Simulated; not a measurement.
Input file of a DFT run on YbSi2 with the program:

```yaml
crystal:
  lattice:
    - [-1.6793433391, 1.6793433391, 5.0232299776]
    - [1.6793433391, -1.6793433391, 5.0232299776]
    - [1.6793433391, 1.6793433391, -5.0232299776]
  atoms:
    - { symbol: Yb, position: [0.0, 0.0, 0.0] }
    - { symbol: Si, position: [0.2963898967, 0.2963898967, 0.0] }
    - { symbol: Si, position: [0.7036101033, 0.7036101033, 0.0] }
basis:
  ecutwfc: 500
  ecutrho_ratio: 4
kpoints:
  mp_grid: { grid: [14, 14, 14] }
hamiltonian:
  xc: r2scan
scf:
  occupations: { method: gaussian, width: 0.05 }
output:
  forces: true
  stress: true
  eigenvalues: true
  populations: true
  hubbard: { sites: [{ species: Yb, l: f }] }
  write_density: true
  write_potential: true
  elf: true
  volumetric_format: npy
```

Launched as:
```sh
dft run input.yaml --threads 2 --pin off --max-ram 2662MiB --backend cpu --events-out ev --progress --plain --runs-dir out
```

The start was a prototype's sites filled with these elements, not a measured cell.

Question: What will the run give?

Answer: Pressure -0.9 GPa, gap on the mesh zero (metallic), largest force component 0.183 eV/Å (r²SCAN, scalar-relativistic).

Output, machine lines left out:

```
Yb: projections on atomic orbitals take those of the free atom [Kr 4d10] 4f14 5s2 5p6 5d0 6s2, of charge +0.00 (hamiltonian.pseudopotentials.projection_atoms); the dataset's partial waves leave at most 1.5e-4 of an orbital's norm unspanned inside its sphere
Pseudopotentials: kind: paw
Pseudopotential: Yb, paw, valence charge 24, recommended cutoff 500 eV (meta_gga), Yb.paw
Pseudopotential: Si, paw, valence charge 4, recommended cutoff 500 eV (meta_gga), Si.paw
Crystal: 3 atoms, lattice volume = 56.666 Å³
Basis set: ecut = 500 eV, 1423 PW (Γ), exchange–correlation on 180×180×180 points (64 copies of the dense FFT grid, shifted against one another)
Bands: 20, of which v1, the nominal top of the filled ones, is band 16 counted from 1 (15 counted from 0)
Symmetry: 16 space group operations
Space group: I4/mmm (ITA 139), of the structure as read, at distance tolerance 3.8e-5 Å
k-points: 244 of 2744
Initial density: superposition of atomic densities (neutral atoms: chi_scale 0, normalization atom), corrected by the library's trained network
Initial wavefunctions: pseudopotential atomic-orbital guess
Functional: x = r2scan, c = r2scan; τ floored in thin density (d = 2e-4 eV/Å³)
```

SCF trace (energy estimate counted from the last row):
```tsv
iteration	ΔE (eV)	density residual (eV)
1	-0.037	5.52e-1
2	-1.932	5.27e1
3	-0.054	3.27e-1
4	-0.008	6.92e-2
5	-0.012	5.14e-2
6	-0.007	1.11e-1
7	-0.008	1.22e-1
8	-0.007	9.12e-2
9	-3.0e-03	3.88e-2
10	-2.9e-04	4.25e-3
11	-1.2e-05	3.69e-5
12	0.000	1.76e-6
13	0.000	4.86e-7
14	0.000	1.23e-7
15	0.000	5.60e-10
```

```
SCF 1 converged in 15 iterations: F = -15084.714500 eV  dr2 = 5.60e-10
SCF converged after 15 iterations
Free energy (F): -15084.714500 eV
E sigma→0 (E₀):  -15084.713346 eV
Entropy (-TS):   -0.002309 eV (-0.770 meV/atom)
Fermi energy:    12.139460 eV
--- Forces (eV/Å), atoms counted from 1 ---
  atom   1  Yb     0.00000000     0.00000000     0.00000000
  atom   2  Si     0.00000000     0.00000000    -0.18310223
  atom   3  Si     0.00000000     0.00000000     0.18310223
--- Stress (GPa, compression-positive) ---
       -0.753092       0.000000       0.000000
        0.000000      -0.753092       0.000000
        0.000000       0.000000      -1.293562
  P = ⅓ Tr σ = -0.9332 GPa (-9.332 kbar)
--- Löwdin populations: 3 sites ---
  site symbol       q [e]
     0     Yb     24.1172
     1     Si      3.8798
     2     Si      3.8798
--- Occupation matrices: 1 shell (Löwdin-built; ε = 2.00e-2, provisional) ---
  Yb0 f_4F -      Tr n = 6.8755  λ = 0.968 0.970 0.984 0.984 0.990 0.990 0.990
```

Run time: 34 s on 2 threads of Arm Neoverse V2 (shared host), peak memory 0.97 GiB.

Total energies depend on the potentials used, so only differences within one code and one set of settings carry meaning.

Without a U the 4f levels of Yb lie too near the Fermi level, so their share of the states there, and what hangs on it, is overstated. Spin–orbit coupling, which matters for such heavy elements, is left out. Spin polarisation wasn't allowed in this run, so with an open shell this may not be the ground state.
